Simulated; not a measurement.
Relaxing Ti2Ga

The calculation used DFT PBE, scalar-relativistic, plane waves, PAW. Cutoff 420 eV, Γ-centred k mesh, Gaussian smearing, no spin polarisation in the final step.

Ti2Ga was placed on the cadmium chloride structure type (R-3m, No. 166), with Ga in place of Cd, Ti in place of Cl, at a guessed volume.

```
CELL_PARAMETERS angstrom
1.67672 0.96806 5.06413
-1.67672 0.96806 5.06413
0.00000 -1.93611 5.06413
ATOMIC_POSITIONS crystal
Ti 0.75000 0.75000 0.75000
Ti 0.25000 0.25000 0.25000
Ga 0.00000 0.00000 0.00000
```

Cell and atoms relax at zero pressure; the relaxation can't lower the symmetry of the start. After a coarse first stage the cell is made exact in the group found at 0.06 Å.

Formation energies are uncorrected and refer to the elements' standard structures at the same level.

**Question.** Which crystal results?

**Answer.** It keeps R-3m (No. 166), but not the shape of the type it started on. Conventional cell: a = 2.959 Å, c = 20.221 Å. Around Ti lie 9 Ti at 2.80–2.96 Å and 3 Ga at 2.83 Å; Ga is coordinated by 6 Ti at 2.83 Å and 6 Ga at 2.96 Å.

```xyz
3
Lattice="1.4793 0.8541 6.7402 -1.4793 0.8541 6.7402 0.0000 -1.7082 6.7402" Properties=species:S:1:pos:R:3 pbc="T T T"
Ti    0.0000    0.0000   15.7418
Ti    0.0000    0.0000    4.4789
Ga    0.0000    0.0000    0.0000
```

**Question.** What are its volume, energy, density and gap?

**Answer.** The volume per atom is 17.03 Å³. The density is 5.38 g/cm³. The energy over the elements is -0.19 eV/atom. The gap on the 18×18×18 mesh is 0 eV (a metal).

The final run used a 18×18×18 mesh on its 3-atom cell and 0.10 eV smearing. For metals, differences of a few meV/atom aren't resolved. Symmetry constrained the relaxation, so the result can be a saddle point.

Cost: 3 runs of about 3.1 core-minutes in all, on Arm Neoverse V2 (shared hosts).